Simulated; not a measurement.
# CaHfO3: the cost of one run

Computed with an electronic-structure code (DFT PBEsol, scalar-relativistic, plane waves, PAW, unless a step's input says otherwise).

### Step 1. The structure to begin with

Symmetry: Pm-3m, No. 221, cubic system. Conventional cell: a = 4.067 Å, b = 4.067 Å, c = 4.067 Å, α = 90.00°, β = 90.00°, γ = 90.00°. Around Ca (site symmetry m-3m) lie 12 O at 2.88 Å. Hf (site symmetry m-3m) has 6 O at 2.03 Å as nearest neighbours. O (site symmetry 4/mmm) is surrounded by 2 Hf at 2.03 Å and 4 Ca at 2.88 Å.

Structure file:

```
CELL_PARAMETERS angstrom
4.06701 0.00000 0.00000
0.00000 4.06701 0.00000
0.00000 0.00000 4.06701
ATOMIC_POSITIONS crystal
Ca 0.00000 0.00000 0.00000
Hf 0.50000 0.50000 0.50000
O 0.50000 0.50000 0.00000
O 0.50000 0.00000 0.50000
O 0.00000 0.50000 0.50000
```

Source of the structure: the Materials Project (structure only).

### Step 2. Quick check of gap, pressure and forces

Input file input.yaml:

```yaml
crystal:
  lattice:
    - [4.06701021, 0.0, 0.0]
    - [0.0, 4.06701021, 0.0]
    - [0.0, 0.0, 4.06701021]
  atoms:
    - { symbol: Ca, position: [0.0, 0.0, 0.0] }
    - { symbol: Hf, position: [0.5, 0.5, 0.5] }
    - { symbol: O, position: [0.5, 0.5, 0.0] }
    - { symbol: O, position: [0.5, 0.0, 0.5] }
    - { symbol: O, position: [0.0, 0.5, 0.5] }
basis:
  ecutwfc: 420
kpoints:
  mp_grid: { grid: [4, 4, 4] }
hamiltonian:
  xc: pbesol
scf:
  occupations: { method: gaussian, width: 0.1 }
output:
  forces: true
  stress: true
  eigenvalues: true
```

**Question.** How long does this run take on 1 thread of an x86-64 CPU, shared host, and how much memory does it need?

About 1.8 s, with a peak of 0.38 GiB.
